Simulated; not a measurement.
Input file:

```yaml
crystal:
  lattice:
    - [-4.302289, 4.457815, 0.295534]
    - [-4.423554, 0.174269, 4.328404]
    - [-0.085262, 4.668086, 4.41741]
  atoms:
    - { symbol: Li, position: [0.4944418455, 0.0700835242, 0.8952856457] }
    - { symbol: Li, position: [0.0777849023, 0.0702244965, 0.3679582799] }
    - { symbol: Li, position: [0.5526989096, 0.900365732, 0.4872394019] }
    - { symbol: Li, position: [0.5366084377, 0.4682475326, 0.4665463846] }
    - { symbol: F, position: [0.6687848752, 0.7275417226, 0.0226614123] }
    - { symbol: F, position: [0.3190467534, 0.8087348013, 0.5025493342] }
    - { symbol: F, position: [0.7856301768, 0.1571809308, 0.6490918668] }
    - { symbol: F, position: [0.8501100426, 0.5448048972, 0.3246287306] }
    - { symbol: F, position: [0.219993533, 0.3658272598, 0.7570358461] }
    - { symbol: F, position: [0.9716103361, 0.7835178927, 0.4538129646] }
    - { symbol: F, position: [0.6073545109, 0.216940277, 0.3409074164] }
    - { symbol: F, position: [0.3389822955, 0.2362936325, 0.1390966101] }
    - { symbol: Mo, position: [0.0334236686, 0.0098254925, 0.0281962726] }
    - { symbol: Mo, position: [0.0941526271, 0.7135215763, 0.9136894492] }
    - { symbol: Mo, position: [0.521830282, 0.5201705113, 0.9973008601] }
    - { symbol: Mo, position: [0.9173779078, 0.4142776247, 0.6538575348] }
basis:
  ecutwfc: 420
kpoints:
  mp_grid: { grid: [7, 7, 6] }
hamiltonian:
  xc: pbe
scf:
  occupations: { method: gaussian, width: 0.1 }
  n_extra_bands: 8
output:
  forces: true
  stress: true
  eigenvalues: true
  populations: true
  dos:
    method: { smearing: { sigma: 0.1, scheme: gaussian } }
    projected: true
    de: 0.02
```

Launched with
```bash
dft run input.yaml --threads 4 --pin off --max-ram 9216MiB --backend cpu --events-out ev --progress --plain --runs-dir out
```

All numbers below come from DFT PBE, scalar-relativistic, plane waves, PAW.

Part of what the program printed, abridged:

```
scf.n_extra_bands = 8 over 62 filled bands (N_el = 124.0): the run solves 70 bands
Pseudopotentials: kind: paw
Pseudopotential: Li, paw, valence charge 3, recommended cutoff 420 eV (normal)
Pseudopotential: F, paw, valence charge 7, recommended cutoff 420 eV (normal)
Pseudopotential: Mo, paw, valence charge 14, recommended cutoff 420 eV (normal)
Functional definition: PBE
Crystal: 16 atoms, lattice volume = 162.983 Å³
Basis set: ecut = 420 eV, 3195 PW (Γ), exchange–correlation on 90×90×90 points (8 copies of the dense FFT grid, shifted against one another)
Bands: 70, of which v1, the nominal top of the filled ones, is band 62 counted from 1 (61 counted from 0)
Symmetry: 1 space group operations
Space group: P1 (ITA 1), of the structure as read, at distance tolerance 5.5e-5 Å
k-points: 148 of 294 (time reversal used)
Initial density: superposition of atomic densities (neutral atoms: chi_scale 0, normalization atom), corrected by the library's trained network
Initial wavefunctions: pseudopotential atomic-orbital guess
Functional: x = pbe(κ = 0.804, μ = 0.21951497), c = pbe(β = 0.06672455)
SCF iter   1: F=—  HF=-27113.228336 eV  |F-HF|=—  |Δ(HF+E_count)|=         —  Δρ=1.82e-2  dr2=4.39e-1  ethr=1.77e-3  ⟨swp⟩=5.4  Hψ=36543  notcnv=0
SCF iter   2: F=—  HF=-27113.164346 eV  |F-HF|=—  |Δ(HF+E_count)|=   6.40e-2  Δρ=9.32e-3  dr2=1.29e-1  ethr=3.54e-4  ⟨swp⟩=1.4  Hψ=12336  notcnv=0  defer=36
SCF iter   3: F=—  HF=-27113.140224 eV  |F-HF|=—  |Δ(HF+E_count)|=   2.41e-2  Δρ=1.73e-3  dr2=7.27e-3  ethr=1.04e-4  ⟨swp⟩=2.0  Hψ=16887  notcnv=0  defer=36
SCF iter   4: F=—  HF=-27113.139343 eV  |F-HF|=—  |Δ(HF+E_count)|=   8.81e-4  Δρ=7.16e-4  dr2=8.49e-4  ethr=5.87e-6  ⟨swp⟩=2.0  Hψ=14717  notcnv=0  defer=36
SCF iter   5: F=—  HF=-27113.139271 eV  |F-HF|=—  |Δ(HF+E_count)|=   7.17e-5  Δρ=2.08e-4  dr2=8.50e-5  ethr=6.84e-7  ⟨swp⟩=2.0  Hψ=16106  notcnv=0  defer=36
SCF iter   6: F=—  HF=-27113.139553 eV  |F-HF|=—  |Δ(HF+E_count)|=   2.82e-4  Δρ=8.48e-5  dr2=1.05e-5  ethr=6.85e-8  ⟨swp⟩=2.0  Hψ=15347  notcnv=0  defer=322
SCF iter   7: F=—  HF=-27113.139554 eV  |F-HF|=—  |Δ(HF+E_count)|=   8.52e-7  Δρ=3.56e-5  dr2=1.50e-6  ethr=8.47e-9  ⟨swp⟩=2.0  Hψ=15820  notcnv=0  defer=322
SCF iter   8: F=—  HF=-27113.139554 eV  |F-HF|=—  |Δ(HF+E_count)|=   1.22e-8  Δρ=1.17e-5  dr2=1.65e-7  ethr=1.21e-9  ⟨swp⟩=2.0  Hψ=16122  notcnv=0  defer=322
SCF iter   9: F=-27113.139554 eV  HF=-27113.139554 eV  |F-HF|=2.46e-9  |Δ(HF+E_count)|=   6.86e-9  Δρ=3.01e-6  dr2=1.45e-8  ethr=8.06e-11  ⟨swp⟩=9.0  Hψ=37856  notcnv=0
SCF 1 converged in 9 iterations: F = -27113.139554 eV  dr2 = 1.45e-8
SCF converged after 9 iterations
Free energy (F): -27113.139554 eV
Harris-Foulkes:  -27113.139554 eV  (|F-HF|=2.46e-9)
Internal energy: -27113.139378 eV  (E = F + TS)
E sigma→0 (E₀):  -27113.139466 eV
Entropy (-TS):   -0.000176 eV (-0.011 meV/atom)
Fermi energy:    12.719343 eV
--- Per-component energies (eV) ---
  E_band       = -975.046443
  E_kinetic    = 3548.371252
  E_local      = -9072.113699  (includes V_loc(G=0)·N_el)
  E_nonlocal   = 1046.599743
  E_hartree    = 3233.939300
  E_xc         = -1421.965825
  E_vxc        = -1798.718641  (∫ρ·V_xc dr)
  E_paw        = -14502.992741  (= ΣΔE_a)
  E_vpaw       = -1167.079042  (= ΣTr[D̂ρ^β])
  E_aug_tail   = 0.016960  (compensation charges beyond the density's cutoff)
  E_ewald      = -9944.994369
  E_smearing   = -0.000176  (= −TS)
--- Forces (eV/Å), atoms counted from 1 ---
  atom   1  Li     0.07438134    -0.00070143     0.00781213
  atom   2  Li    -0.07306754    -0.04931173     0.01582075
  atom   3  Li    -0.04414236     0.00581675     0.14268395
  atom   4  Li     0.00561791     0.01210887     0.07503281
  atom   5  F     -0.01190601     0.13211093     0.03204354
  atom   6  F     -0.01351613     0.00022694    -0.05303352
  atom   7  F      0.05307022    -0.07144802     0.04628675
  atom   8  F     -0.05650474    -0.26318090    -0.14988753
  atom   9  F     -0.00193911    -0.09182739    -0.00143929
  atom  10  F     -0.09366775    -0.09792034    -0.05214895
  atom  11  F     -0.09173261    -0.14746982    -0.10180902
  atom  12  F     -0.09440534     0.11270059    -0.17490109
  atom  13  Mo     0.13226824     0.18751487     0.05975472
  atom  14  Mo     0.14779123    -0.03699044     0.12047059
  atom  15  Mo     0.14093401     0.18226322     0.11331823
  atom  16  Mo    -0.07311870     0.12608076    -0.08010479
--- Stress (GPa, compression-positive) ---
       20.123312       0.250984      -2.732600
        0.250973      26.369454       6.135120
       -2.732587       6.135103      19.277102
  P = ⅓ Tr σ = 21.9233 GPa (219.233 kbar)
--- Band table (eV; the first three rows and the last of 148) ---
  k-point 0: bands = ["-49.2275", "-48.9228", "-48.6665", "-47.9296", "-33.9237", "-33.9035", "-33.8417", "-33.3728", "-24.5041", "-24.2317", "-23.6467", "-23.5271", "-23.3499", "-23.1450", "-22.9667", "-22.4829", "-22.2224", "-22.0393", "-21.8649", "-20.9611", "-13.9075", "-13.5299", "-13.3340", "-13.1483", "-13.1116", "-12.9684", "-12.9160", "-12.8303", "3.2646", "3.3972", "3.4568", "3.5458", "3.7392", "3.9049", "4.1812", "4.3010", "4.4139", "4.6284", "4.8427", "4.8987", "5.0881", "5.1591", "5.3588", "5.4470", "5.5645", "5.6681", "5.8240", "6.1531", "6.1898", "6.3413", "6.3573", "6.4935", "8.4752", "9.4602", "9.6933", "10.0022", "10.3571", "10.5276", "10.8615", "11.1838", "11.3854", "12.53 ...
  k-point 1: bands = ["-49.2273", "-48.9230", "-48.6665", "-47.9296", "-33.9237", "-33.9035", "-33.8417", "-33.3728", "-24.5032", "-24.2279", "-23.6462", "-23.5215", "-23.3479", "-23.1486", "-22.9704", "-22.4839", "-22.2243", "-22.0420", "-21.8682", "-20.9610", "-13.8776", "-13.5303", "-13.3504", "-13.1670", "-13.1403", "-12.9378", "-12.9101", "-12.8292", "3.2375", "3.3828", "3.5150", "3.5845", "3.7588", "3.9454", "4.1642", "4.2893", "4.4330", "4.5662", "4.7284", "4.9169", "5.0322", "5.2693", "5.3276", "5.4341", "5.5848", "5.6884", "5.8682", "6.0958", "6.2098", "6.2629", "6.4123", "6.4738", "8.4511", "9.5286", "9.7701", "9.9759", "10.3456", "10.5640", "10.8863", "11.1466", "11.3655", "12.529 ...
  k-point 2: bands = ["-49.2267", "-48.9234", "-48.6667", "-47.9296", "-33.9237", "-33.9034", "-33.8416", "-33.3730", "-24.5015", "-24.2202", "-23.6452", "-23.5098", "-23.3431", "-23.1564", "-22.9780", "-22.4861", "-22.2284", "-22.0474", "-21.8747", "-20.9610", "-13.8066", "-13.5380", "-13.3873", "-13.1965", "-13.1810", "-12.9312", "-12.8786", "-12.8174", "3.2066", "3.4111", "3.5290", "3.7136", "3.8244", "3.9951", "4.1459", "4.2465", "4.3869", "4.5032", "4.6259", "4.8437", "5.0631", "5.2196", "5.3421", "5.4348", "5.6183", "5.6651", "5.9269", "6.0295", "6.1943", "6.2866", "6.4042", "6.5231", "8.3784", "9.6591", "9.8464", "10.0402", "10.3468", "10.5813", "10.9442", "11.0733", "11.3222", "12.51 ...
  k-point 147: bands = ["-49.2163", "-48.9446", "-48.6558", "-47.9299", "-33.9218", "-33.9043", "-33.8426", "-33.3730", "-24.4668", "-24.2283", "-23.6411", "-23.5345", "-23.3247", "-23.0992", "-23.0339", "-22.5482", "-22.2100", "-22.0363", "-21.8750", "-20.9619", "-13.7690", "-13.5660", "-13.4299", "-13.2183", "-13.0892", "-12.9663", "-12.9134", "-12.7805", "3.0456", "3.5408", "3.6674", "3.7771", "3.8876", "4.0488", "4.1404", "4.2174", "4.4166", "4.5275", "4.6114", "4.8480", "4.8897", "5.0783", "5.2875", "5.4431", "5.5855", "5.7846", "5.8735", "5.9707", "6.1794", "6.2589", "6.4077", "6.6109", "9.1515", "9.5752", "9.9186", "10.0920", "10.1913", "10.3937", "10.7757", "11.2661", "11.6469", "11. ...
--- Löwdin populations: 16 sites ---
  site symbol q [e]
     0     Li      2.2568
     1     Li      2.2429
     2     Li      2.2799
     3     Li      2.2393
     4      F      7.5244
     5      F      7.6200
     6      F      7.6182
     7      F      7.5009
     8      F      7.5390
     9      F      7.5189
    10      F      7.5777
    11      F      7.5801
    12     Mo     13.8239
    13     Mo     13.3226
    14     Mo     13.4687
    15     Mo     13.3408
  spilling = 0.004402 (of n_electrons = 124.000000)
```

Self-consistency was reached.

Time: 55 s on 4 threads of Arm Neoverse V2, on a shared host, peak memory 1.4 GiB.